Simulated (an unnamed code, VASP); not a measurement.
**ZrS2: VASP beside the unnamed code**

```
Zr S
1.0
     3.65241    0.00000    0.00000
    -1.82620    3.16308    0.00000
     0.00000    0.00000   32.00000
Zr S
1 2
Direct
  0.00000 0.00000 0.50000
  0.33333 0.66667 0.54549
  0.66667 0.33333 0.45451
```

The cell was built by a generator and needn't be a form met in nature.

Alike in both runs: functional PBE; dispersion D3(BJ); k mesh 6 × 6 × 1; occupations gaussian, width 0.1 eV; no spin polarisation.

The unnamed code relaxed the structure, and its values are those at the end. VASP's run is a single point on that final structure, the one shown.

```csv
,VASP,unnamed code
version,VASP 6.6.1,unnamed code
potentials or method,"VASP PAW PBE potentials, release 64 (Zr_sv, S)","scalar-relativistic, plane waves, PAW"
plane-wave cutoff (eV),520,420
valence electrons in the cell,24,24
```

The unnamed code gave:

* gap on the k mesh at the Fermi level (eV): 1.11
* least direct gap on the mesh (eV): 1.68
* rms of the force components (eV/Å): 0.001

Problem. Which values does VASP return?

Solution. gap on the k mesh at the Fermi level (eV): 1.11; least direct gap on the mesh (eV): 1.68; rms of the force components (eV/Å): 0.004.

Expect the measured gap to be larger: semilocal functionals such as PBE lack the derivative discontinuity.

How long it took:

|  | VASP | unnamed code |
| --- | --- | --- |
| wall time | not given | 29 s |
| run on | 1 core | 1 thread |
| processor | Intel Xeon 6975P-C (Granite Rapids) | Intel Xeon Platinum 8259CL (Skylake/Cascade Lake) |
| launch command | `mpirun -np 1 vasp_std > vasp.out` | `dft run input.yaml --threads 1 --pin off --max-ram 3072MiB --backend cpu --events-out ev --progress --plain --runs-dir out` |

Each time is that of a single run on a shared host, so it is rough. The unnamed code's time covers its whole relaxation, of 6 steps. The unnamed code was a development build. These times show the scale of the cost.
